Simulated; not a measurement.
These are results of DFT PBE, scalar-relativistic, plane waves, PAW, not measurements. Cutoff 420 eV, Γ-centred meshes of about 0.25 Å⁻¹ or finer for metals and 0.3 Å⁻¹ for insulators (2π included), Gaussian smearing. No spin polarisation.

All energies are static (0 K, no zero-point motion).

Compare these two cells of Ga2PdS2, each relaxed at this level.

A.

```xyz
5
Lattice="3.5100 0.0000 0.0000 -1.7550 3.0398 0.0000 0.0000 0.0000 9.8803" Properties=species:S:1:pos:R:3 pbc="T T T"
Ga    0.0000    2.0265    8.1421
Ga    1.7550    1.0133    1.7382
Pd    0.0000    0.0000    0.0000
S     0.0000    0.0000    6.9215
S     0.0000    0.0000    2.9588
```

B.

```xyz
5
Lattice="1.7487 1.0096 9.8065 -1.7487 1.0096 9.8065 0.0000 -2.0192 9.8065" Properties=species:S:1:pos:R:3 pbc="T T T"
Ga    0.0000    0.0000   11.6024
Ga    0.0000    0.0000   17.8173
Pd    0.0000    0.0000    0.0000
S     0.0000    0.0000   22.6059
S     0.0000    0.0000    6.8138
```

**Question.** Which is lower in energy, and by how much?

**Answer.** A is lower, by 48 meV/atom. A has space group P-3m1 (No. 164), 21.1 Å³/atom and no gap on its mesh; B has space group R-3m (No. 166), 20.8 Å³/atom and no gap. Counting S atoms around Ga and Pd (those within 1.25 times the shortest such distance or 1.15 times the sum of covalent radii, 1.27 where that leaves under three; the shortest distance is added where it exceeds 1.18 times the sum of covalent radii), A has Ga 3, Pd 2 from 3.0 Å and B has Ga 3, Pd 6 from 3.6 Å. Both come from trial cells of a structure search.

Weakly bound directions are ill-defined at this level, which has no dispersion term (P-3m1, R-3m), and this can change margins and order among such cells. Trial moments fell under 0.15 μB along the way in P-3m1 and R-3m; another start might hold them. A has imaginary phonons (to 52i cm⁻¹), so it is a saddle point at this level. Other cells relaxed within their symmetry can be saddle points.

Wall times, where recorded: PBE single point (4 runs, 5 atoms), 6.4 to 13 s each on one thread; PBE cell relaxation (2 runs, 5 atoms), 40 s to 3.2 min each on one thread; PBE phonon run, 2.6 min on 3 threads. They ran on Intel Xeon 6975P-C (Granite Rapids). Launch command of the longest: `dft run input.yaml --threads 1 --pin off --max-ram 2560MiB --backend cpu --events-out ev --progress --plain --runs-dir out`. The times give a sense of scale, and aren't a controlled comparison. The hosts were shared with other jobs. The program was a development build.
